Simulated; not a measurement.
Polymorphs and borrowed structures of ZrZnCl6

ZrZnCl6 was placed in 7 structures, borrowed from other compounds or built from prototypes, and relaxed with PBEsol and then r2SCAN+rVV10, symmetry kept. Energies are static, from a final single point; gaps are the least over its mesh and special points. No spin polarisation and no zero-point or thermal terms; whether a cell exists isn't addressed.

| start | ends in | volume (Å³/atom) | energy, r2SCAN+rVV10 (meV/atom) | gap, r2SCAN+rVV10 (eV) | shaken (PBEsol) |
| --- | --- | --- | --- | --- | --- |
| MgTiF6 type (No. 148) | R-3 | 22.98 | 0 | 3.19 | returns (8 atoms) |
| KCrF6 type (No. 148) | R-3 | 26.71 | 30 | 3.57 | returns (8 atoms) |
| BaTiF6 type (No. 166) | R-3m | 20.37 | 785 | 0.01 | falls 717 meV |
| MoWO6 type (No. 8) | Amm2 | 33.65 | 201 | 2.72 | falls 105 meV |
| LaAlH6 type (No. 166) | R-3m | 20.37 | 785 | 0.01 | falls 755 meV |
| TiAlNi6 type (No. 123) | P4/mmm | 21.23 | 1059 | metal | falls 918 meV |
| MgZrF6 type (No. 225) | Fm-3m | 29.30 | 118 | 3.19 | falls 74 meV |

Energies count from the lowest cell; the last column tells what a randomly displaced small cell does when relaxed without symmetry, which tests only the distortions that fit it.

Of the symmetric cells the lowest is the one started from MgTiF6 type (No. 148), which ends in R-3 (No. 148), 30 meV an atom below the next (KCrF6 type (No. 148)). PBEsol's relaxations put the cell from KCrF6 type (No. 148) lowest instead. With PBEsol alone and the shaken cells counted, the lowest of the cells computed is the shaken one from LaAlH6 type (No. 166) (P1), about 21 meV an atom below the lowest symmetric cell, that from KCrF6 type (No. 148). Other structures, not tried here, could lie lower.

The start from BaTiF6 type (No. 166) relaxes into the same structure as LaAlH6 type (No. 166). The cells shaken are PBEsol's, whose volumes can differ from those tabled by ten per cent. The falls are PBEsol's, in meV an atom on the shaken cell's own mesh; a cell that falls isn't a minimum, and its place in the table may change once it distorts.

The cells in order of energy (the first three):
- MgTiF6 type (No. 148): R-3, 22.98 Å³ an atom. Zr is surrounded by 6 Cl at 2.47 Å; Zn is surrounded by 6 Cl at 2.46 Å; Cl is surrounded by 1 Zn at 2.46 Å and 1 Zr at 2.47 Å.
- KCrF6 type (No. 148): R-3, 26.71 Å³ an atom. Around Zr lie 6 Cl at 2.48 Å; around Zn lie 6 Cl at 2.47 Å; around Cl lie 1 Zn at 2.47 Å and 1 Zr at 2.48 Å.
- MgZrF6 type (No. 225): Fm-3m, 29.30 Å³ an atom. Zr is surrounded by 6 Cl at 2.46 Å; Zn is surrounded by 6 Cl at 2.43 Å; Cl is surrounded by 1 Zn at 2.43 Å and 1 Zr at 2.46 Å.

The lowest symmetric cell:
```yaml
crystal:
  lattice:
    - [3.06946, 1.77216, 5.63300]
    - [-3.06946, 1.77216, 5.63300]
    - [0.00000, -3.54431, 5.63300]
  atoms:
    - { symbol: Zr, position: [0.50000, 0.50000, 0.50000] }
    - { symbol: Zn, position: [0.00000, 0.00000, 0.00000] }
    - { symbol: Cl, position: [0.59223, 0.90999, 0.24949] }
    - { symbol: Cl, position: [0.90999, 0.24949, 0.59223] }
    - { symbol: Cl, position: [0.75051, 0.40777, 0.09001] }
    - { symbol: Cl, position: [0.09001, 0.75051, 0.40777] }
    - { symbol: Cl, position: [0.40777, 0.09001, 0.75051] }
    - { symbol: Cl, position: [0.24949, 0.59223, 0.90999] }
```

Spin-orbit coupling is left out.

For some runs the program warns that the potential is rough where the density is thin, which bears on the empty states there.

Wall times with 8 atoms in the input: r2SCAN+rVV10 single point (7 runs), 14 to 45 s each; PBEsol relaxation (14 runs), 7.9 s to 8 min each; r2SCAN+rVV10 relaxation (7 runs), 30 s to 6.5 min each. They ran on 4 threads of Arm Neoverse V1 or Arm Neoverse V2. Launch command: `dft run input.yaml --threads 4 --pin off --max-ram 4608MiB --backend cpu --events-out ev --progress --plain --runs-dir out`. The times give a sense of scale, and aren't a controlled comparison. The hosts were shared with other jobs. The program was a development build.
